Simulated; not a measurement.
# BC: a two-dimensional sheet

It was reached by relaxing an invented guess, and it needn't be the stable form of this composition.

These are results of DFT PBE, scalar-relativistic, plane waves, PAW, not measurements. Settings: cutoff 420 eV, Γ-centred mesh 24×24×1 on the computed 2-atom cell, Gaussian smearing of 0.10 eV; no spin polarisation.

Only a and b repeat, and vacuum parts the sheet from its images along c.

```
B C
1.0
     2.68171    0.00000    0.00000
    -1.34086    2.32243    0.00000
     0.00000    0.00000   23.80000
B C
1 1
Direct
  0.66667 0.33333 0.29412
  0.00000 0.00000 0.29412
```

The zero of energy is the elements' standard structures at the same level; no fitted shifts are applied.

| Property | Result |
| --- | --- |
| Layer group | p-6m2 (No. 78) |
| In-plane cell | a = 2.682 Å, b = 2.682 Å, γ = 120.0° |
| Area per atom | 3.11 Å² |
| Thickness between the outermost nuclei | 0.00 Å |
| Formation energy | +0.60 eV/atom |
| Band gap over mesh and path | none (metal or semimetal) |
| Density of states at the Fermi level | 0.8 states/eV per cell |
| Löwdin character within 0.5 eV of the Fermi level | C 2p 67 %, B 2p 31 % |
| Bader charges (e) | B1 1.88, C2 -1.88 |

Levels along Γ–M–K–Γ, in eV from the Fermi level, sorted by energy at each point. Points in fractions of the primitive reciprocal vectors: Γ (0.000 0.000 0.000), M (0.500 0.000 0.000), K (0.333 0.333 0.000).
| point | k (1/Å, with 2π) | band 2 | band 3 | band 4 | band 5 | band 6 |
| --- | --- | --- | --- | --- | --- | --- |
| Γ | 0.000 | -3.64 | 0.83 | 0.83 | 4.92 | 5.63 |
| - | 0.193 | -3.52 | 0.43 | 0.63 | 5.06 | 5.77 |
| - | 0.387 | -3.15 | -0.63 | 0.12 | 5.48 | 6.19 |
| - | 0.580 | -2.56 | -2.05 | -0.50 | 6.17 | 6.87 |
| - | 0.773 | -3.59 | -1.76 | -1.09 | 7.13 | 7.69 |
| - | 0.966 | -5.10 | -1.55 | -0.80 | 6.75 | 8.33 |
| - | 1.159 | -6.38 | -1.85 | 0.17 | 5.36 | 9.52 |
| M | 1.353 | -6.99 | -1.95 | 0.66 | 4.71 | 9.72 |
| - | 1.464 | -6.96 | -2.09 | 0.70 | 4.71 | 9.91 |
| - | 1.576 | -6.88 | -2.49 | 0.80 | 4.71 | 10.44 |
| - | 1.687 | -6.73 | -3.07 | 0.97 | 4.70 | 11.16 |
| - | 1.799 | -6.53 | -3.75 | 1.20 | 4.65 | 11.85 |
| - | 1.911 | -6.28 | -4.46 | 1.45 | 4.54 | 11.68 |
| - | 2.022 | -5.97 | -5.10 | 1.69 | 4.40 | 11.42 |
| K | 2.134 | -5.67 | -5.54 | 1.80 | 4.32 | 11.33 |
| - | 2.357 | -5.80 | -4.72 | 1.25 | 4.83 | 11.44 |
| - | 2.580 | -5.05 | -3.67 | 0.07 | 6.09 | 9.51 |
| - | 2.803 | -3.83 | -2.50 | -1.16 | 7.60 | 7.88 |
| - | 3.026 | -2.40 | -2.21 | -1.29 | 6.59 | 7.27 |
| - | 3.249 | -2.99 | -0.93 | -0.21 | 5.67 | 6.37 |
| - | 3.473 | -3.47 | 0.31 | 0.56 | 5.11 | 5.82 |
| Γ | 3.696 | -3.64 | 0.83 | 0.83 | 4.92 | 5.63 |

The last run used a 24×24×1 mesh for its 2-atom cell and Gaussian smearing of 0.10 eV. An odd number of electrons in the primitive cell allows no gap without spin; a larger cell or a magnetic state could open one. The reference form of C is held partly by dispersion forces, which this level lacks.

Cost: one of the runs behind this, the PBE single point (2 atoms in its input), took 78 s of wall time on one thread of Arm Neoverse V1, with a peak memory of 0.47 GiB. Launch command: `dft run input.yaml --threads 1 --pin off --max-ram 2048MiB --backend cpu --events-out ev --progress --plain --runs-dir out`. The host was shared with other jobs. The program was a development build.
